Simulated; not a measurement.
F started in the widest void in zincblende ZnS, 65 atoms, charge −1

All numbers come from an electronic-structure code (PAW, plane waves, no spin–orbit coupling) at the single k point (¼, ¼, ¼) without its symmetry partners. The atoms were relaxed with PBEsol in a fixed cell; other functionals are single points on those atoms unless said otherwise. The valence top and gap of the host come from its small cell on a dense mesh, with the band extrema sought between the mesh points, lined up by the mean potential, PBEsol gap 2.09 eV, HSE06 gap 3.46 eV. The charge correction uses an assumed dielectric constant of 8.3.

Cell: a = 10.713 Å, b = 10.713 Å, c = 10.713 Å, α = 90.00°, β = 90.00°, γ = 90.00°.

Nearest atoms after relaxation, from the placed atom (for vacancies from the middle of the vacant sites): S at 2.53 Å, S at 2.53 Å, S at 2.53 Å, S at 2.53 Å, Zn at 2.54 Å, Zn at 2.55 Å, Zn at 2.55 Å, Zn at 2.55 Å.

Chemical potentials μ are those of reference phases of the elements at zero temperature by the same functional (the usual solids, diamond for C, grey Sn, and the molecules H2, N2, O2, F2, Cl2, Br2 and S8).

```csv
functional,E(defect) − E(host) − Σ nμ + q·E_VBM (eV),monopole (eV),alignment (eV),formation energy at E_F = VBM (eV),moment (μB),"wall time, shared host"
PBEsol,0.51,0.23,-0.08,0.66,0 (no spin),4.1 s on NVIDIA GB200 (relaxation)
HSE06,1.40,0.23,-0.07,1.56,0 (no spin),22 s on NVIDIA GB200
```

(1) How does the monopole term follow by hand for this cubic cell?

HSE06 one-electron levels near the gap (the ten most localised at most), from the host's valence top, not corrected for the charge's images:

```
level (eV)  spin  filling  atoms sharing it  element of the atom with most weight
     -0.14  both     2.00              41.3                                spread
     -0.14  both     2.00              43.0                                spread
```

All elements are taken at their own reference at once; growth conditions shift these energies, within the limits that competing phases set.

One k point and a cell of this size can leave errors of several tenths of an eV in such numbers.

Results:

(1) q²·α·e²/(4πε₀)/(2εL) with the Madelung constant α = 2.837 and e²/4πε₀ = 14.40 eV·Å: 1 × 2.837 × 14.40 / (2 × 8.3 × 10.713) = 0.23 eV.
